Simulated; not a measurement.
Zn started in the widest void in zincblende ZnSe, 65 atoms, charge 0

All numbers come from an electronic-structure code (PAW, plane waves, no spin–orbit coupling) at the single k point (¼, ¼, ¼) without its symmetry partners. The atoms were relaxed with PBEsol in a fixed cell; other functionals are single points on those atoms unless said otherwise. The valence top and gap of the host come from its small cell on a dense mesh, with the band extrema sought between the mesh points, lined up by the mean potential, PBEsol gap 1.24 eV, HSE06 gap 2.50 eV, r²SCAN gap 1.94 eV.

Cell: a = 11.267 Å, b = 11.267 Å, c = 11.267 Å, α = 90.00°, β = 90.00°, γ = 90.00°.

Nearest atoms after relaxation, from the placed atom (for vacancies from the middle of the vacant sites): Se at 2.65 Å, Zn at 2.65 Å, Se at 2.65 Å, Se at 2.65 Å, Zn at 2.66 Å, Zn at 2.66 Å, Se at 2.70 Å, Zn at 2.97 Å.

Chemical potentials μ are those of reference phases of the elements at zero temperature by the same functional (the usual solids, diamond for C, grey Sn, and the molecules H2, N2, O2, F2, Cl2, Br2 and S8).

```tsv
functional	E(defect) − E(host) − Σ nμ + q·E_VBM (eV)	monopole (eV)	alignment (eV)	formation energy at E_F = VBM (eV)	moment (μB)	wall time, shared host
PBEsol	3.03	0.00	0.00	3.03	0 (no spin)	27 s on NVIDIA H100 (relaxation)
```

(1) Estimate the formation energy and moment that HSE06 gives on these atoms.

HSE06 one-electron levels near the gap (the ten most localised at most), from the host's valence top:

| level (eV) | spin | filling | atoms sharing it | element of the atom with most weight |
| --- | --- | --- | --- | --- |
| -0.11 | both | 2.00 | 47.8 | spread |
| -0.11 | both | 2.00 | 47.8 | spread |
| 2.12 | both | 2.00 | 9.6 | Zn |

r²SCAN one-electron levels near the gap (the ten most localised at most), from the host's valence top:

| level (eV) | spin | filling | atoms sharing it | element of the atom with most weight |
| --- | --- | --- | --- | --- |
| -0.10 | both | 2.00 | 49.5 | spread |
| -0.10 | both | 2.00 | 49.5 | spread |
| 1.87 | both | 2.00 | 10.0 | Zn |

The charge may sit partly in a band of the host, at the cell's one k point and not at the band edge; then the formation energy is too high and the charge correction doesn't apply as it stands.

All elements are taken at their own reference at once; growth conditions shift these energies, within the limits that competing phases set.

One k point and a cell of this size can leave errors of several tenths of an eV in such numbers.

Answers

(1) 3.80 eV at E_F = VBM, moment 0 (no spin). r²SCAN gives 3.67 eV.
